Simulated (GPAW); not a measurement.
Runs of GPAW 26.7.0 on NiO. The structure is cubic, space group Pm-3m (No. 221). Conventional cell: a = 2.505 Å, b = 2.505 Å, c = 2.505 Å, α = 90.00°, β = 90.00°, γ = 90.00°. Ni (site symmetry m-3m) is surrounded by 8 O at 2.17 Å. O (site symmetry m-3m) has 8 Ni at 2.17 Å as nearest neighbours. Measurements of this composition are mostly on another form, of space group No. 225.

```csv
task,level,potentials or basis,U,k mesh,cutoff (eV),smearing,fermi k mesh,mesh quality,gap on the mesh (eV),pressure (GPa),moment (μB)
Fermi surface,PBEsol+D4,"PAW data sets generated in the run's folder for this functional, pw",-,6 × 6 × 6,680,fermi-dirac 0.01 eV,10 × 10 × 10,coarse,none,12.5,(a)
single point,r2SCAN+U,"GPAW PAW data sets (gpaw-data 1.2.1), pw",Ni d U = 1 eV,11 × 11 × 11,800,fermi-dirac 0.05 eV,-,not flagged,none,33.8,2.00
single point,r2SCAN+U,"GPAW PAW data sets (gpaw-data 1.2.1), pw",Ni d U = 2 eV,11 × 11 × 11,800,fermi-dirac 0.05 eV,-,not flagged,none,33.2,2.00
single point,r2SCAN+U,"GPAW PAW data sets (gpaw-data 1.2.1), pw",Ni d U = 6 eV,11 × 11 × 11,800,fermi-dirac 0.05 eV,-,not flagged,none,30.5,2.00
single point,r2SCAN,"GPAW PAW data sets (gpaw-data 1.2.1), pw",-,11 × 11 × 11,800,fermi-dirac 0.05 eV,-,not flagged,none,34.0,2.00
```

Alike in all rows: spin collinear, ferromagnetic start; cell as given.

Q: Fill in the values left out.

A: (a) 0.16.

Caveats: some runs use coarse meshes; the stock nickel data set gives pressures a few GPa off other programs; the pressure on the cell as given is tens of GPa (some runs); the PAW data sets were made with another functional, which shifts forces and pressure a little (some runs); a cell with one magnetic atom can't hold antiferromagnetic order, which such compounds often take (some runs); semilocal functionals often make such compounds metallic where correlation or magnetic order opens a gap, which also shifts bond lengths (some runs); the cutoff is short for stress and forces, so pressures can be off by a GPa or more (some runs); pairwise dispersion overbinds metals, which lowers pressure and volume (some runs).

A k mesh can miss the band edges.

A gap of «none» marks a metal or a gap under the smearing width.

Not every run made on this cell is shown here.

Time and hardware: 5 timed runs behind this needed 30 s to 4 min of wall time each (median 3.5 min), on one thread of Arm Neoverse V1 or Arm Neoverse V2. Of these: r2SCAN+U single point (3 runs), 3.3 to 3.5 min each; r2SCAN single point, 4 min. This isn't a like-for-like benchmark. The hosts were shared with other jobs, which can slow a run.
